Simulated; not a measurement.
Trial structures of KRb: starts and ends

The calculation used DFT PBE, scalar-relativistic, plane waves, PAW. All cells share a 420 eV cutoff and Γ-centred k meshes spaced about 0.3 Å⁻¹ or finer (0.25 for metals, 2π included). No spin polarisation in the final relaxations.

Each guess was relaxed in cell and atoms at zero pressure, within the symmetry of its start. Temperature and zero-point effects are left out. Coordination counts all near atoms (those within 1.25 times the shortest distance at each site; a plus sign parts nearer from farther groups).

| guess | made from | start group | V start (Å³/atom) | end group | V end (Å³/atom) | coordination at the end | gap on mesh (eV) | E over the lowest end (meV/atom) |
| --- | --- | --- | --- | --- | --- | --- | --- | --- |
| 1 | PmI type | P-6m2 | 48.9 | P-6m2 | 82.5 | K 12, Rb 12 | 0 | 0 |
| 2 | random cell | C2/m | 47.5 | Cmmm | 82.2 | K 8+6, Rb 8+6 | 0 | 3 |
| 3 | PrNd type | P6_3/mmc | 48.8 | P6_3/mmc | 82.3 | K 12, Rb 12 | 0 | 0 |
| 4 | CeMg type | R-3m | 40.9 | ? | ? | ? | ? | ? |
| 5 | ZrOs type | Pm-3m | 43.7 | Pm-3m (caesium chloride) | 82.2 | K 8+6, Rb 8+6 | 0 | 1 |
| 6 | random cell | Fd-3m | 46.2 | Fd-3m (NaTl (B32)) | 81.8 | K 8+6, Rb 8+6 | 0 | 3 |

Guess 4 as it starts:

```
K Rb
1.0
     1.81576    1.04833    7.15601
    -1.81576    1.04833    7.15601
     0.00000   -2.09665    7.15601
K Rb
1 1
Direct
  0.50000 0.50000 0.50000
  0.00000 0.00000 0.00000
```

**Question.** Predict the end of this guess and its energy over the lowest end.

**Answer.** It ends in the CuPt (L1_1) type, space group R-3m (No. 166), with a = 4.897 Å, c = 23.857 Å, 82.6 Å³/atom and no gap; its coordination is K 12, Rb 12. It lies 1 meV/atom over the lowest end, within the noise of guess 1 and within the noise of guess 5. Counting all near atoms, this end and the lowest (guess 3) both have K 12, Rb 12.

```
CELL_PARAMETERS angstrom
2.44842 1.41360 7.95236
-2.44842 1.41360 7.95236
0.00000 -2.82720 7.95236
ATOMIC_POSITIONS crystal
K 0.50000 0.50000 0.50000
Rb 0.00000 0.00000 0.00000
```

Formation energies are uncorrected and refer to the elements' standard structures at the same level.

**Question.** Is the lowest end bound against the elements?

**Answer.** Too close to call: its formation energy is 0.00 eV/atom. The formation energy is too near zero to say whether this cell lies below the elements.

The k mesh leaves some 4 meV/atom of noise in the energy of each metallic cell. With atoms moved at random, P6_3/mmc, P-6m2 and R-3m came back. Without a clear test, and held by symmetry: Pm-3m, Fd-3m and Cmmm. A lower structure may well exist outside this small set. Some types were kept out of the candidates beforehand, so the set may lack a known form.

Time and hardware: 12 of the runs behind this (PBE cell relaxation; inputs of 2 to 4 atoms) took 3.8 to 48 s of wall time each (median 19 s), on one thread of Intel Xeon Platinum 8488C (Sapphire Rapids). Launch command: `dft run input.yaml --threads 1 --pin off --max-ram 2560MiB --backend cpu --events-out ev --progress --plain --runs-dir out`. The hosts were shared, and the program was a development build.
